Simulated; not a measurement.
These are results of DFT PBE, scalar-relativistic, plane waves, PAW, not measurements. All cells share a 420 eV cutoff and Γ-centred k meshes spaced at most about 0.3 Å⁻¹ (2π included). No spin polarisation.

Temperature and zero-point effects are left out.

Compare these two cells of SiSbS₃, each relaxed at this level.

A.

Space group R-3:H (No. 148). a = 6.482 Å, b = 6.482 Å, c = 22.603 Å, α = 90.00°, β = 90.00°, γ = 120.00°
```tsv
atom	site	symmetry	x	y	z
Si	6c	3.	0.0000	0.0000	0.0503
Sb	6c	3.	0.3333	0.6667	0.3329
S	18f	1	0.6810	0.0001	0.0777
```

B.

Space group P-1 (No. 2). a = 6.493 Å, b = 6.493 Å, c = 8.649 Å, α = 90.48°, β = 110.14°, γ = 119.99°
```json
{"atom": "Si", "site": "2i", "symmetry": "1", "x": "0.0897", "y": "0.0465", "z": "0.1450"}
{"atom": "Sb", "site": "2i", "symmetry": "1", "x": "0.3061", "y": "0.6526", "z": "0.9560"}
{"atom": "S", "site": "2i", "symmetry": "1", "x": "0.1229", "y": "0.3785", "z": "0.2325"}
{"atom": "S", "site": "2i", "symmetry": "1", "x": "0.8402", "y": "0.7497", "z": "0.2326"}
{"atom": "S", "site": "2i", "symmetry": "1", "x": "0.4689", "y": "0.0956", "z": "0.2325"}
```

Question: Which would you expect to be lower, and how large is the difference?

Answer: They are level within the accuracy (3 meV/atom apart, with B the lower in these runs). A has space group R-3 (No. 148), 27.4 Å³/atom and a gap of 1.28 eV on its mesh; B has space group P-1 (No. 2), 28.9 Å³/atom and a gap of 1.46 eV. Counting S atoms around Sb and Si (those within 1.25 times the shortest such distance or 1.15 times the sum of covalent radii, 1.27 where that leaves under three; a plus sign parts nearer from farther groups), A has Si 3, Sb 6 and B has Si 3, Sb 3+3. A and B both hold Si–Si pairs. Origin: A, invented; B, invented, then shaken at random and relaxed again.

No dispersion correction is applied, so the spacing and binding between layers, chains or molecules are poorly described (R-3, P-1), and this can change margins and order among such cells. Spin–orbit coupling, which can matter for Sb, is left out. Kohn–Sham gaps at this level usually fall short of measured ones. The missing spin–orbit coupling can work the other way here. Cells relaxed within their symmetry can be saddle points.
